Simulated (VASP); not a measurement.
The system is ReSe2.

```xyz
3
Lattice="3.2865 -2.0147 0.0000 3.2865 2.0147 0.0000 -0.0032 0.0000 4.6347" Properties=species:S:1:pos:R:3 pbc="T T T"
Re    0.0000    0.0000    0.0000
Se    4.5206    0.0000    1.3390
Se    2.0491    0.0000    3.2957
```

The cell comes from a database or a generator and needn't be the stable form of this composition.

Base run:

| Property | Result |
| --- | --- |
| Program | VASP 6.6.1 |
| Functional | PBE |
| Potentials or basis | VASP PAW PBE potentials, release 64 (Re, Se) |
| Cutoff | 520 eV |
| k mesh | 6 × 6 × 4 |
| Occupations | gaussian, width 0.05 eV |
| Spin | collinear spin, zero start |
| Starting moments | [0.0, 0.0, 0.0] μB |

Its results: band gap on the k mesh none (metal or under the smearing width); pressure -3.7 GPa; net moment 0.00 μB per cell; largest force 1.539 eV/Å.

**Question.** The run is repeated on the same cell with these changes: spin from collinear spin, zero start to collinear spin, random start; moments at the start from [0.0, 0.0, 0.0] to [0.49, 0.0, 0.0]. What comes out?

**Answer.** Band gap on the k mesh none (metal or under the smearing width); pressure -0.8 GPa; net moment 1.77 μB per cell; site moments Re +1.69; Se -0.03 μB; largest force 1.392 eV/Å.

Caveats: forces of over 1 eV/Å show positions far from the minimum, so gaps and moduli don't describe the material at rest.

Timing: of two timed runs behind this (PBE single point; inputs of 3 atoms), the shorter needed 2.8 min of wall time and the longer 4.6 min, on one MPI rank of Intel Xeon Platinum 8259CL (Skylake/Cascade Lake). Launch command: `mpirun -np 1 vasp_std > vasp.out`. The hosts were shared, so the times are rough.
